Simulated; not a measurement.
**AuCu3-type YSn₃**

Method: HSE06, scalar-relativistic; no spin polarisation; PAW, 420 eV, 6×6×6 k-mesh, Gaussian smearing of 0.05 eV. The datasets are the program's generated set soft_2.

```xyz
4
Lattice="4.6912 0.0000 0.0000 0.0000 4.6912 0.0000 0.0000 0.0000 4.6912" Properties=species:S:1:pos:R:3 pbc="T T T"
Y     0.0000    0.0000    0.0000
Sn    0.0000    2.3456    2.3456
Sn    2.3456    2.3456    0.0000
Sn    2.3456    0.0000    2.3456
```

The compound is reported in the structure type of the start.

The cell above was scaled in volume, its shape and atoms being fixed by the lattice's symmetry. Energies are counted from the cell above.

The volume is at zero pressure for this level.

```
V (Å³/atom)  ΔE (meV/atom)  P from the stress (GPa)
     24.778           9.03                     2.89
     25.295           2.20                     1.38
     25.811           0.00                     0.02
     26.327           1.98                    -1.18
     26.843           7.59                    -2.19
```

Task: Do the energies and the pressures agree? Compare −ΔE/ΔV between neighbouring points (1 meV/Å³ = 0.1602 GPa) with the mean of their pressures.

Result: 
| interval (Å³/atom) | −ΔE/ΔV (GPa) | mean P (GPa) |
| --- | --- | --- |
| 24.78 to 25.29 | 2.1 | 2.1 |
| 25.29 to 25.81 | 0.7 | 0.7 |
| 25.81 to 26.33 | -0.6 | -0.6 |
| 26.33 to 26.84 | -1.7 | -1.7 |
They differ by 0.05 GPa at most.

Task: What do the two routes give for V0, B0 and B0′?

Result: A third-order Birch–Murnaghan fit of the energies: V0 = 25.81 Å³/atom, B0 = 64 GPa, B0′ = 5.0. A polynomial of P in ln V, with B = −dP/d ln V at P = 0: V0 = 25.82 Å³/atom, B0 = 64 GPa, B0′ = 5.5. B0′ isn't converged to its last digit.

B0·V0 = 64.0 GPa × 25.81 Å³ = 10.32 eV/atom sets the scale: near the minimum ΔE ≈ ½ B0 V0 x², with x = V/V0 − 1, and a pressure of 0.6 GPa squeezes the volume by about 1 %. At the ends of the curve: x = −4.0 % predicts 8.3 meV/atom and the run gives 9.0; x = +4.0 % predicts 8.2 meV/atom and the run gives 7.6. The curve is steeper than the parabola on the compressed side and flatter on the expanded side: the bulk modulus rises with pressure.

Pressures of hybrids are less tightly converged. For a metal under a hybrid functional this mesh is coarse.

Timing: 5 of the runs behind this (HSE06 single point; inputs of 4 atoms) took 43 s to 7.2 min of wall time each (median 44 s), on 8 threads of Arm Neoverse N1. Launch command: `dft run input.yaml --threads 8 --pin off --max-ram 14336MiB --backend cpu --events-out ev --progress --plain --runs-dir out`. The hosts were shared with other jobs. The program was a development build.
